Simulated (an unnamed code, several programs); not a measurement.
In2BiSb as one 4-atom ordering (R3m) on the zincblende lattice, relaxed with r2SCAN in the unnamed code (plane waves, PAW): it is trigonal, R3m (No. 160); a = 4.709 Å, c = 23.046 Å in the conventional setting, 36.88 Å³ an atom. Around Sb lie 4 In at 2.85–2.87 Å; around Bi lie 4 In at 2.90–2.92 Å; around In lie 3 Sb at 2.87 Å and 1 Bi at 2.92 Å; around In lie 1 Sb at 2.85 Å and 3 Bi at 2.90 Å. The cell was then scaled with its shape and fractional coordinates held, which makes it stiffer than a relaxed compression. Values at 0 K without nuclear motion; spin polarisation is off, and the phase may be a hypothetical one.

```csv
V (Å³/atom),E (meV/atom)
34.663,18.40
36.875,0.00
37.982,3.90
39.088,14.70
```

(1) Pass a cubic E = c₀ + c₁u + c₂u² + c₃u³, with u = V − 37.152 Å³, through these points.

(2) Where is the minimum, and what bulk modulus follows?

(3) Predict the energy and the pressure at the withheld volume, 35.769 Å³.

## Answers

(1) c₀ = 0.25, c₁ = +1.821, c₂ = 3.241, c₃ = -0.1689 (meV and Å³).

(2) dE/du = 0 at u = -0.275, so V₀ = 36.88 Å³. B = V₀ d²E/dV² = 36.88 × (2c₂ + 6c₃u) = 36.88 × 6.760 = 249 meV/Å³, and 1 meV/Å³ is 0.16022 GPa: 40 GPa. A third-order Birch-Murnaghan fit to all five points gives 36.87 Å³ and 40 GPa.

(3) With u = -1.383: E ≈ 4.38 meV and P = −dE/dV ≈ +1.30 GPa. The run gives 4.31 meV and, from its stress, +1.29 GPa.

Timing: 5 of the runs behind this (r2SCAN single point; inputs of 4 atoms) took 6.7 to 7.4 s of wall time each (median 7 s), on 2 threads of Intel Xeon 6975P-C (Granite Rapids). Launch command: `dft run input.yaml --threads 2 --pin off --max-ram 2764MiB --backend cpu --events-out ev --progress --plain --runs-dir out`. The hosts were shared, so the times are rough. The unnamed code was a development build.
